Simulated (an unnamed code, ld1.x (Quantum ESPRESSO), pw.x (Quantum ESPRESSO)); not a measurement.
## pw.x on bcc Al: one setting changed

Potential: PAW, ld1.x (Quantum ESPRESSO) 7.5, PBE; core [Ne], reference 3s2 3p1; waves: 3s (bound): rcut 1.45, rcutus 1.90 bohr; 3s channel at 0.55 Ry: rcut 1.45, rcutus 1.90 bohr; 3p (bound): rcut 1.40, rcutus 2.14 bohr; 3p channel at 0.3 Ry: rcut 1.40, rcutus 2.14 bohr; 3d channel at 0.15 Ry: rcut 1.80, rcutus 2.15 bohr; local part: all-electron potential smoothed inside 1.55 bohr (lloc = -1); core correction: Bessel-smoothed model core, default radius (core density twice the valence density); augmentation: PSQ, inside the norm-conserving radii.

The reference run (k-mesh 14³, cutoffs 40/320 Ry, Fermi–Dirac 0.01 Ry, mixing_beta 0.4, conv_thr 1e-9, no spin) gives 0.16 GPa at 16.945 Å³/atom, where all-electron LAPW gives 0.07 GPa. This run, with its own iteration cap, changes ecutwfc to 5, a wrong or extreme entry chosen on purpose.

```
&control
  calculation='scf', prefix='x', pseudo_dir='./', outdir='./tmp', tstress=.true., disk_io='none'
/
&system
  ibrav=0, nat=1, ntyp=1, ecutwfc=5, ecutrho=320, nbnd=8,
  occupations='smearing', smearing='fd', degauss=0.01
/
&electrons
  conv_thr=1e-09, mixing_beta=0.4, electron_maxstep=70
/
ATOMIC_SPECIES
Al 1.0 Al.UPF
CELL_PARAMETERS angstrom
  -1.61805716 1.61805716 1.61805716
  1.61805716 -1.61805716 1.61805716
  1.61805716 1.61805716 -1.61805716
ATOMIC_POSITIONS crystal
Al 0.0000 0.0000 0.0000
K_POINTS automatic
14 14 14 0 0 0
```

```bash
pw.x < Al.scf.in > Al.scf.out
```

**Question.** How does the run end?

**Answer.** It stops with "cdiaghg: S matrix not positive definite".

```
Message from routine setup:
     using ibrav=0 with symmetry is DISCOURAGED, use correct ibrav instead
     lattice parameter (alat)  =       5.2961  a.u.
     unit-cell volume          =     114.3505 (a.u.)^3
     number of electrons       =         3.00
     number of Kohn-Sham states=            8
     kinetic-energy cutoff     =       5.0000  Ry
     charge density cutoff     =     320.0000  Ry
     scf convergence threshold =      1.0E-09
     Exchange-correlation= SLA  PW   PBX  PBC
     number of k points=   104  Fermi-Dirac smearing, width (Ry)=  0.0100
     iteration #  1     ecut=     5.00 Ry     beta= 0.40
     Error in routine cdiaghg (31):
     S matrix not positive definite
```

The run took about 0.7 s on one core of a shared host (Neoverse-V1, 32 threads, 247 GiB, load 21).
